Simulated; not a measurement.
An input:

```yaml
crystal:
  lattice:
    - [0.0, 2.5297724266, 2.5297724266]
    - [2.5297724266, 0.0, 2.5297724266]
    - [2.5297724266, 2.5297724266, 0.0]
  atoms:
    - { symbol: Cr, position: [0.125, 0.125, 0.125], spin: 1.5 }
    - { symbol: Cr, position: [0.875, 0.875, 0.875], spin: -1.5 }
hamiltonian:
  xc: r2scan
  pseudopotentials:
    kind: paw
    paw:
      Cr: "pseudopotentials/Cr.paw"
basis:
  ecutwfc: 500
  fft_grid_basis: typed
kpoints:
  mp_grid: { grid: [11, 11, 11], shift: [0, 0, 0] }
magnetization:
  spin_polarized: true
scf:
  occupations: { method: fermi_dirac, width: 0.05 }
relax:
  max_steps: 60
  f_tol: 0.01
  cell: {}
output:
  write_density: true
  write_potential: true
  elf: true
  volumetric_format: npy
```

and its output:

```
Engine: dft, x86_64-unknown-linux-gnu
Pseudopotentials: kind: paw
Pseudopotential: Cr, paw, valence charge 14, recommended cutoff 500 eV (meta_gga) 
Functional definition: r2SCAN
  parameter k0 = 0.174
  parameter k1 = 0.065
  parameter a1 = 4.9479
  exchange = r2scan_x(k0 = k0, k1 = k1, a1 = a1)
  correlation = r2scan_c
Crystal: 2 atoms, lattice volume = 32.380 Å³
Basis set: ecut = 500 eV, 869 PW (Γ), exchange–correlation on 108×108×108 points (64 copies of the dense FFT grid, shifted against one another)
Bands: 20, of which v1, the nominal top of the filled ones, is band 14 counted from 1 (13 counted from 0)
Symmetry: 24 space group operations
Space group: F-43m (ITA 216), of the structure as read, at distance tolerance 3.2e-5 Å
Magnetic group: BNS 227.130 (UNI 1632), of the structure as read, at distance tolerance 3.2e-5 Å
k-points: 56 of 1331 (time reversal used)
Non-local potential: Cr, projectors of the file, l = 0: 3, l = 1: 2, l = 2: 3, l = 3: 1
PAW form: soft (Blöchl's): semilocal exchange-correlation on the pseudo side does not see the compensation charge
PAW frozen core: Cr, regenerated for the run's functional (the file was generated under x = pbe(κ = 0.804, μ = 0.2195149727645171), c = pbe(β = 0.06672455060314922))
PAW one-centre angular grid: Cr, 590 points (default); XC on 160 Gauss nodes
Initial density: superposition of atomic densities (chi_scale 0.1, normalization cell)
Starting moments: Σ|m| = 3 μB on 2 of 2 sites
Starting magnetic order: antiferromagnet; an inversion exchanges its spin sublattices: spin-degenerate at every k-point
Initial wavefunctions: pseudopotential atomic-orbital guess
Functional: x = r2scan, c = r2scan; τ floored in thin density (d = 2e-4 eV/Å³)
SCF iter   1: F=—  HF=-6762.066661 eV  |F-HF|=—  |Δ(HF+E_count)|=         —  Δρ=5.78e-2 (↑5.78e-2 ↓5.78e-2)  dr2=3.46e0  dr2_τ=1.23e-2  dr2_m=1.73e-2  M=0.000 μB ∫|m|=2.691 μB  β_m=0.30  ethr=3.10e-3  ⟨swp⟩=3.0  Hψ=8460  notcnv=0
Mixer restart at iter 1: flushing history
spin=Collinear: Kerker preconditioning applied to the charge; magnetization (m = ρ↑ − ρ↓) channel mixes plain (no charge-response kernel on spin).
SCF iter   2: F=—  HF=-6760.561635 eV  |F-HF|=—  |Δ(HF+E_count)|=    1.51e0  Δρ=3.16e-2 (↑3.16e-2 ↓3.16e-2)  dr2=7.69e-1  dr2_τ=1.27e-2  dr2_m=6.93e-2  M=0.000 μB ∫|m|=2.904 μB  β_m=0.30  ethr=3.10e-3  ⟨swp⟩=3.0  Hψ=5225  notcnv=0  defer=88  κ⁻¹=1.0e0(r=1)
...
SCF converged after 13 iterations
Stability not checked: this state was not tested for a lower state beside it, because the mixer in use, unlike msr1, does not test its closes by its own steps (another_mixer; see scf.mixing.algorithm and scf.lower_state_search)
Magnetization: -0.0000 μB (14.0000 up, 14.0000 down)
Absolute magnetization: 7.5540 μB (∫|ρ↑−ρ↓|, with the PAW one-centre terms)
Spin contamination: 3.6561 ħ² per cell (⟨S²⟩ above its minimum at these occupations)
Per-site moments (μB) at R_I (Å): [(3.399815475319121, 1.0152641298260867), (-3.3998154764679036, 1.0152641298260867)]
Free energy (F): -6761.868008 eV
Harris-Foulkes:  -6761.868008 eV  (|F-HF|=9.09e-13)
Internal energy: -6761.862512 eV  (E = F + TS)
E sigma→0 (E₀):  -6761.865260 eV
Entropy (-TS):   -0.005496 eV (-2.748 meV/atom)
Fermi energy:    7.801369 eV
--- Per-component energies (eV) ---
  E_band       = -597.765100
  E_kinetic    = 687.784973
  E_local      = -3947.349149  (includes V_loc(G=0)·N_el)
  E_nonlocal   = 178.112805
  E_hartree    = 1686.023623
  E_xc         = -268.730997
  E_vxc        = -392.365754  (∫ρ·V_xc dr)
  E_paw        = -2422.403945  (= ΣΔE_a)
  E_vpaw       = -522.046114  (= ΣTr[D̂ρ^β])
  E_aug_tail   = 0.000470  (compensation charges beyond the density's cutoff)
  E_vtau       = 26.050373  (kinetic-family band-sum trace: ∫τ·v_τ [+ j·A + Jᵃ·Aᵃ] dr)
  E_ewald      = -2674.755637
  E_core_change = -0.544655  (= ΣΔE_core)
  E_smearing   = -0.005496  (= −TS)
  E_closure    = 0.000000  (closes the sum)
  Σ components = -6761.868008   (vs F -6761.868008, Δ=0.00e0)
--- Forces (eV/Å), atoms counted from 1 ---
  atom   1  Cr     0.00000000    -0.00000000    -0.00000000
  atom   2  Cr     0.00000000     0.00000000     0.00000000
  max |Σ_I F_I| component: 3.70e-17 eV/Å
--- Stress (GPa, compression-positive) ---
       -0.025664       0.000000       0.000000
        0.000000      -0.025664      -0.000000
        0.000000      -0.000000      -0.025664
  P = ⅓ Tr σ = -0.0257 GPa (-0.257 kbar)
--- Band table (eV; the first three rows and the last of 112) ---
  k-point 0 ↑: bands = ["-66.9541", "-62.2963", "-37.1863", "-37.1863", "-37.1863", "-32.5010", "-32.5010", "-32.5010", "2.8199", "6.7150", "6.7150", "6.7150", "6.8197", "6.8197", "10.5619", "10.5619", "10.5619", "12.2236", "12.2236", "19.6182"]
  k-point 1 ↑: bands = ["-66.9539", "-62.2965", "-37.1866", "-37.1866", "-37.1864", "-32.5015", "-32.5008", "-32.5008", "2.9502", "6.6804", "6.6804", "6.7068", "6.8695", "6.8695", "10.4256", "10.5873", "10.5873", "12.2056", "12.2056", "17.7229"]
  k-point 2 ↑: bands = ["-66.9536", "-62.2968", "-37.1873", "-37.1873", "-37.1869", "-32.5027", "-32.5001", "-32.5001", "3.3330", "6.6447", "6.6447", "6.6891", "6.9448", "6.9448", "10.0253", "10.6560", "10.6560", "12.1648", "12.1648", "15.8159"]
  k-point 55 ↓: bands = ["-66.9522", "-62.2987", "-37.1956", "-37.1936", "-37.1813", "-32.5114", "-32.4965", "-32.4947", "6.1679", "6.2287", "6.5694", "7.0641", "7.1416", "7.7792", "8.8727", "9.7287", "10.9300", "12.0129", "12.3168", "12.5443"]
--- Relaxed structure (5 steps of the walk, 5 accepted, 1 SCFs on fresh bases) ---
  F+E_penalty+E_count = -6761.86800803 eV   max|allowed force component| = 6.014e-17 eV/Å   (the final SCF, on the basis selected at the relaxed cell)
  cell:  # Å, volume = 45.9096 Å³
    - [-1.3417419432397726e-33, 2.8420025146844234, 2.8420025146844234]
    - [2.8420025146844234, 1.1048485370004439e-32, 2.8420025146844234]
    - [2.8420025146844234, 2.8420025146844234, 6.513603816751051e-33]
  atoms:
    - { symbol: Cr, position: [0.125, 0.125, 0.125] }
    - { symbol: Cr, position: [0.875, 0.875, 0.875] }
```

Command:

```sh
dft run input.yaml --threads 1 --pin off --max-ram 3584MiB --backend cpu --events-out ev --progress --plain --runs-dir out
```

On 1 thread of Intel(R) Xeon(R) Platinum 8259CL CPU @ 2.50GHz (Skylake/Cascade Lake) (shared host) this took about 180 s of wall time and 180 s of CPU time.
